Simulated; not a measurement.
A single-point calculation of wurtzite InSb with the program, at the level r2SCAN+SOC. The cell was relaxed with r2SCAN and then strained (isotropic +1.0 % on every length), with the atoms relaxed again with r2SCAN; k points keep the names of the unstrained zone.

Input file:
```yaml
crystal:
  lattice:
    - [4.6709627931, 0.0, 0.0]
    - [-2.3354813966, 4.0451724389, 0.0]
    - [0.0, 0.0, 7.6861702452]
  atoms:
    - { symbol: In, position: [0.3333333333, 0.6666666667, 0.0004896616] }
    - { symbol: In, position: [0.6666666667, 0.3333333333, 0.5004896616] }
    - { symbol: Sb, position: [0.3333333333, 0.6666666667, 0.3745103384] }
    - { symbol: Sb, position: [0.6666666667, 0.3333333333, 0.8745103384] }
kpoints:
  mp_grid: { grid: [6, 6, 4] }
  band_path:
    path:
      - [0.0, 0.0, 0.0]
      - [0.5, 0.0, 0.0]
      - [0.3333333333, 0.3333333333, 0.0]
      - [0.0, 0.0, 0.5]
      - [0.5, 0.0, 0.5]
      - [0.3333333333, 0.3333333333, 0.5]
      - [0.0, 0.0, -0.040365]
    npoints: 1
hamiltonian:
  xc: r2scan
scf:
  occupations: { method: fermi_dirac, width: 0.02 }
  n_extra_bands: 10
magnetization:
  noncollinear: true
  spin_orbit: true
output:
  forces: true
  stress: true
  eigenvalues: true
```

It took 15 s on 1 × NVIDIA H100 80GB HBM3 with 2 threads of AMD EPYC 7R13 Processor (Zen 3) (shared host); peak host memory 1.4 GiB.

The log, with set-up remarks and timings taken out:
```
scf.n_extra_bands = 10 over 56 filled bands (N_el = 56.0): the run solves 66 bands
Pseudopotential: In, paw_fr, valence charge 13, recommended cutoff 500 eV (meta_gga)
Pseudopotential: Sb, paw_fr, valence charge 15, recommended cutoff 500 eV (meta_gga)
Functional definition: r2SCAN
Crystal: 4 atoms, lattice volume = 145.229 Å³
Basis set: ecut = 500 eV, 3695 PW (Γ)
Symmetry: 12 space group operations + 12 with time reversal
Magnetic group: BNS 186.204 (UNI 1434)
k-points: 21 of 144 (time reversal used)
SCF converged after 8 iterations
Free energy (F): -24181.983900 eV
Internal energy: -24181.983682 eV  (E = F + TS)
E sigma→0 (E₀):  -24181.983791 eV
Entropy (-TS):   -0.000218 eV (-0.054 meV/atom)
Fermi energy:    6.635268 eV
--- Per-component energies (eV) ---
  E_band       = -595.674654
  E_kinetic    = 896.690296
  E_local      = -6583.161501
  E_nonlocal   = 1463.566431
  E_hartree    = 2829.741557
  E_xc         = -654.873100
  E_vxc        = -416.463576
  E_paw        = -17535.394033
  E_vpaw       = -1644.534952
  E_vtau       = 28.739698
  E_ewald      = -4601.537583
  E_core_change = 2.984237
  E_smearing   = -0.000218
--- Forces (eV/Å), atoms counted from 1 ---
  atom   1  In      0.00000      0.00000      0.00135
  atom   2  In      0.00000      0.00000      0.00135
  atom   3  Sb      0.00000      0.00000    -0.00136
  atom   4  Sb      0.00000      0.00000    -0.00136
--- Stress (GPa, compression-positive) ---
       -1.174080       0.000000       0.000000
        0.000000      -1.174080       0.000000
        0.000000       0.000000      -1.194657
  P = ⅓ Tr σ = -1.1809 GPa (-11.809 kbar)
--- Band table (eV; the first three rows and the last of 21) ---
  k-point 0: bands = […, 5.6287, 5.6287, 5.9029, 5.9029, 6.2966, 6.2966, 6.5974, 6.5974, 6.6730, 6.6730, 6.9581, 6.9581, 9.2942, 9.2942, …]
  k-point 1: bands = […, 5.3051, 5.3051, 5.7504, 5.7504, 5.9998, 5.9998, 6.4754, 6.4754, 7.1054, 7.1054, 7.6051, 7.6051, 9.5477, 9.5477, …]
  k-point 2: bands = […, 5.6190, 5.6190, 5.6190, 5.6190, 6.0779, 6.0779, 6.0779, 6.0779, 7.4882, 7.4882, 7.4882, 7.4882, 10.0743, 10.0743, …]
  k-point 20: bands = […, 3.4219, 3.4219, 3.5827, 3.5827, 4.9480, 4.9480, 5.0566, 5.0566, 8.1630, 8.1630, 8.2772, 8.2772, 10.6253, 10.6253, …]
```

The rows of the band table are 0: (0, 0, 0) = Γ, 1: (0, 0, 1/4), 2: (0, 0, -1/2) = A, 20: (1/3, 1/3, -1/2) = H.

bands.tsv, columns around the gap (it counts bands from 0):
```tsv
# k_distance	band_46	band_47	band_48	band_49	band_50	band_51	band_52	band_53	band_54	band_55	band_56	band_57	band_58	band_59	band_60	band_61	band_62	band_63
# fermi_ev = 6.635268
# [0, 0, 0] at k_distance = 0.000000
# [0.5, 0, 0] at k_distance = 0.776628
# [0.3333333333, 0.3333333333, 0] at k_distance = 1.225014
# [0, 0, 0.5] at k_distance = 2.210541
# [0.5, 0, 0.5] at k_distance = 2.987168
# [0.3333333333, 0.3333333333, 0.5] at k_distance = 3.435555
# [0, 0, -0.040365] at k_distance = 4.435218
# levels_relative_to = fermi_ev
0.000	-1.447	-1.447	-1.007	-1.007	-0.732	-0.732	-0.339	-0.339	-0.038	-0.038	0.038	0.038	0.323	0.323	2.659	2.659	2.991	2.991
0.777	-5.174	-5.174	-3.396	-3.396	-2.395	-2.395	-2.047	-2.047	-1.171	-1.171	1.155	1.155	1.637	1.637	3.259	3.259	3.830	3.830
1.225	-5.565	-5.565	-3.665	-3.665	-2.690	-2.620	-2.620	-2.529	-2.269	-2.269	2.144	2.144	3.084	3.570	3.570	3.575	4.689	5.048
2.211	-3.830	-3.830	-1.016	-1.016	-1.016	-1.016	-0.557	-0.557	-0.557	-0.557	0.853	0.853	0.853	0.853	3.439	3.439	3.439	3.439
2.987	-5.827	-5.827	-2.077	-2.077	-2.077	-2.077	-1.797	-1.797	-1.797	-1.797	0.977	0.977	0.977	0.977	2.590	2.590	2.590	2.590
3.436	-5.842	-5.842	-3.213	-3.213	-3.053	-3.053	-1.687	-1.687	-1.579	-1.579	1.528	1.528	1.642	1.642	3.990	3.990	4.127	4.127
4.435	-1.444	-1.444	-1.003	-1.003	-0.811	-0.811	-0.389	-0.389	0.032	0.032	0.075	0.075	0.327	0.327	2.665	2.665	2.997	2.997
```
In order the rows are Γ, M, K, A, L, H, Γ–A (0.08).

The r2SCAN+SOC gap is indirect, 0.01 eV (Γ–A (0.08 of the way from Γ) to Γ), below the direct gap of 0.04 eV at Γ–A (0.08 of the way from Γ). (This is within a few times the smearing of 0.02 eV, so the filling near the edges can be smeared.) Edges are sought over the mesh and the listed points. The mean pressure is -1.18 GPa (compression positive), so r2SCAN+SOC would shrink the cell's volume.

All values are calculated for a non-magnetic cell, which may be hypothetical.

Gaps or overlaps of about a tenth of an eV are at the limit of these meshes: between the points read a gap can be smaller or closed.

Small gaps with spin-orbit coupling can be splittings of inverted bands, not the fundamental gap; semilocal functionals often invert bands that the real crystal keeps in order.
